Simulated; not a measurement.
A single-point calculation of ZrS2 (2H monolayer) with the program, at the level HSE06. The cell was relaxed with r2SCAN and then strained (in-plane biaxial +2.5 %), with the atoms relaxed again with r2SCAN; k points keep the names of the unstrained zone.

input.yaml:
```yaml
crystal:
  lattice:
    - [3.6672201511, 0.0, 0.0]
    - [-1.8336100756, 3.1759058121, 0.0]
    - [0.0, 0.0, 30.9315500032]
  atoms:
    - { symbol: Zr, position: [0.3333333333, 0.6666666667, 0.2909650502] }
    - { symbol: S, position: [0.6666666667, 0.3333333333, 0.3408145615] }
    - { symbol: S, position: [0.6666666667, 0.3333333333, 0.2411155389] }
  periodic: [true, true, false]
kpoints:
  mp_grid: { grid: [6, 6, 1] }
  band_path:
    path:
      - [0.0, 0.0, 0.0]
      - [0.5, 0.0, 0.0]
      - [0.3333333333, 0.3333333333, 0.0]
      - [0.2, 0.2, 0.0]
      - [-0.114583, 0.229167, 0.0]
      - [0.0, 0.385417, 0.0]
    npoints: 1
hamiltonian:
  xc: hse06
scf:
  occupations: { method: fixed }
  n_extra_bands: 4
output:
  forces: true
  stress: true
  eigenvalues: true
```

Run as `dft run input.yaml --threads 4 --pin off --max-ram 5529MiB --backend cpu --events-out ev --progress --plain --runs-dir out`.

Question: It ran on 4 threads of Arm Neoverse V1, with other jobs on the host, load about 0.3 per core. About how long did it take, and how much host memory at the peak?

Answer: About 2.1 min, with a peak of 4.3 GiB.

Output, abridged:
```
scf.n_extra_bands = 4 over 12 filled bands (N_el = 24.0): the run solves 16 bands
Functional definition: HSE06
Crystal: 3 atoms, lattice volume = 360.252 Å³
Basis set: ecut = 420 eV, 6979 PW (Γ)
Symmetry: 12 space group operations
Space group: P-6m2 (ITA 187)
k-points: 7 of 36 (time reversal used)
[warm-up without exact exchange]
SCF iter   1: HF=-5992.017670 eV  Δρ=2.17e-3  dr2=1.96e-2
SCF iter   2: HF=-5992.029774 eV  Δρ=2.05e-3  dr2=3.80e-2
SCF iter   3: HF=-5992.024512 eV  Δρ=8.30e-4  dr2=2.40e-3
SCF iter   4: HF=-5992.025754 eV  Δρ=2.09e-4  dr2=2.32e-4
SCF iter   5: HF=-5992.025830 eV  Δρ=5.51e-5  dr2=7.74e-6
SCF 1 stopped early in 5 iterations: F = -5992.025836 eV  dr2 = 7.74e-6
[exact exchange on]
Exchange kernel: α = 0.2500, screened, ω = 0.2079 Å⁻¹, Wigner–Seitz truncation, v(0) = 1046.4320 eV·Å³, q-mesh 6×6×1
SCF iter   1: HF=-5995.641603 eV  Δρ=3.93e-3  dr2=1.75e-1
SCF iter   2: HF=-5995.635639 eV  Δρ=3.59e-3  dr2=1.79e-1
SCF iter   3: HF=-5995.600307 eV  Δρ=8.23e-4  dr2=3.61e-3
SCF iter   4: HF=-5995.610243 eV  Δρ=5.33e-4  dr2=1.49e-3
SCF iter   5: HF=-5995.609840 eV  Δρ=1.40e-4  dr2=5.23e-5
SCF iter   6: HF=-5995.610029 eV  Δρ=6.20e-5  dr2=1.25e-5
SCF iter   7: HF=-5995.610025 eV  Δρ=6.42e-6  dr2=7.40e-7
SCF 2 stopped early in 7 iterations: F = -5995.610025 eV  dr2 = 7.40e-7
hybrid outer 1: dexx = +1.223e-2 eV, tail = 1.00e-5 eV
SCF iter   1: HF=-5995.609963 eV  Δρ=1.54e-5  dr2=7.10e-7
SCF iter   2: HF=-5995.609962 eV  Δρ=5.93e-6  dr2=1.19e-7
SCF iter   3: HF=-5995.609963 eV  Δρ=1.72e-6  dr2=9.90e-9
SCF iter   4: HF=-5995.609963 eV  Δρ=3.01e-7  dr2=1.54e-9
SCF iter   5: HF=-5995.609963 eV  Δρ=5.81e-7  dr2=3.82e-9
SCF iter   6: HF=-5995.609963 eV  Δρ=6.99e-8  dr2=2.55e-10
SCF 3 converged in 6 iterations: F = -5995.609963 eV  dr2 = 2.55e-10
hybrid outer 2: dexx = +3.697e-7 eV, tail = 3.25e-9 eV, Δε = 8.22e-4 eV, ΔF = 2.28e-3 eV/Å
hybrid SCF converged: 2 outer / 13 inner (+5 warm-up)
Free energy (F): -5995.609963 eV
Fermi energy:    -7.530460 eV
--- Forces (eV/Å), atoms counted from 1 ---
  atom   1  Zr      0.00000      0.00000      0.00000
  atom   2  S       0.00000      0.00000    -0.15788
  atom   3  S       0.00000      0.00000      0.15788
--- 2D stress c σ (N/m, compression-positive) ---
       -3.436972       0.000000       0.000000
        0.000000      -3.436972       0.000000
        0.000000       0.000000       0.000000
  P = ½ c Tr σ = -3.4370 N/m
```

Levels at the listed points, from bands.tsv (eV from the Fermi energy, bands near the gap, counted from 0):
```tsv
# k_distance	band_7	band_8	band_9	band_10	band_11	band_12	band_13	band_14	band_15
# fermi_ev = -7.530460
# [0, 0, 0] at k_distance = 0.000000
# [0.5, 0, 0] at k_distance = 0.989196
# [0.3333333333, 0.3333333333, 0] at k_distance = 1.560308
# [0.2, 0.2, 0] at k_distance = 2.017198
# [-0.114583, 0.229167, 0] at k_distance = 2.612815
# [0, 0.385417, 0] at k_distance = 3.078670
# levels_relative_to = fermi_ev
0.000	-1.920	-1.920	-0.872	-0.872	-0.156	3.536	4.407	4.407	4.812
0.989	-2.999	-2.774	-2.147	-0.985	-0.279	1.823	4.739	5.049	5.636
1.560	-3.146	-2.757	-2.669	-1.599	-0.508	2.298	3.775	5.972	6.117
2.017	-2.957	-2.820	-1.829	-1.573	-0.106	1.881	4.751	4.950	5.020
2.613	-2.780	-1.762	-1.630	-1.473	0.037	2.585	4.435	4.587	4.976
3.079	-2.852	-2.791	-2.023	-1.096	-0.235	1.805	4.654	5.105	5.411
```
In order the rows are Γ, M, K, Γ–K (0.60), Γ–K (0.34), Γ–M (0.77).

HSE06 gives an indirect gap of 1.77 eV, from Γ–K (0.34 of the way from Γ) to Γ–M (0.77 of the way from Γ); the least direct gap is 1.99 eV at Γ–K (0.60 of the way from Γ). Edges are sought over the mesh and the listed points. The mean in-plane stress at these positions is -3.4 N/m, compression counted positive. The stress of a hybrid is loosely converged here. The largest force is 0.16 eV/Å.

The cell comes from a prototype generator: it can be a known phase or a hypothetical one. Spin polarisation is off.

The meshes of the hybrids are coarse, so their gaps aren't converged to the digits shown.
